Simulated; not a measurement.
## What DFT gives for Rb2PdAuS2

```xyz
6
Lattice="3.3083 4.0451 -0.1080 3.3001 -4.0383 -0.0699 0.1767 0.0309 -6.6029" Properties=species:S:1:pos:R:3 pbc="T T T"
Rb    3.4418   -1.0464   -5.0459
Rb    3.3652    0.9440   -1.7357
Au    0.2394    0.0424   -6.6009
Pd    6.6650    0.0127   -3.4358
S     3.4147    2.4926   -5.0802
S     3.4010   -2.4586   -1.7148
```

The numbers come from plane-wave PAW DFT: PBEsol, with U_eff = 3.28 eV on Pd d (all-electron-ortho-atomic projectors), spin-orbit coupling, 420 eV, 4×4×3 Γ-centred k points, gaussian occupations (width 0.0109 eV). Nothing was relaxed.

No atom carries over 0.3 μB, and the net moment is 0.94 μB a cell; the state need not be the lowest.

**Forces.** The largest is on Pd4: 0.48 eV/Å, components (0.05, -0.28, -0.38). It makes 169° with the line to a nearest neighbour, S6 at 2.25 Å, pointing away from it.
**Charges.** Bader charges in e: Rb +0.79, Pd -0.17, Au -0.11, S -0.65. In the mean Rb gives up most and S takes most.
**Stress.** The pressure is -0.7 GPa (compression positive), so with the atoms held at these fractions the cell would first shrink. The principal stresses -1.4, -0.6, -0.1 GPa differ, so its shape would change too.
**At the Fermi level.** It is a metal, with about 2.8 states/eV a cell as the mean within 0.25 eV of the Fermi level, mostly S p (50 %) and Pd d (28 %).

Origin: a cell with a point defect, so it need not be a known compound. Caveats: the k mesh is coarse if the cell is a metal; the SCF threshold is loose for a stress.

Time and hardware: the run behind this (6 atoms in its input) took 4.1 min (wall time) on 2 threads (processor not recorded). The program was a development build.
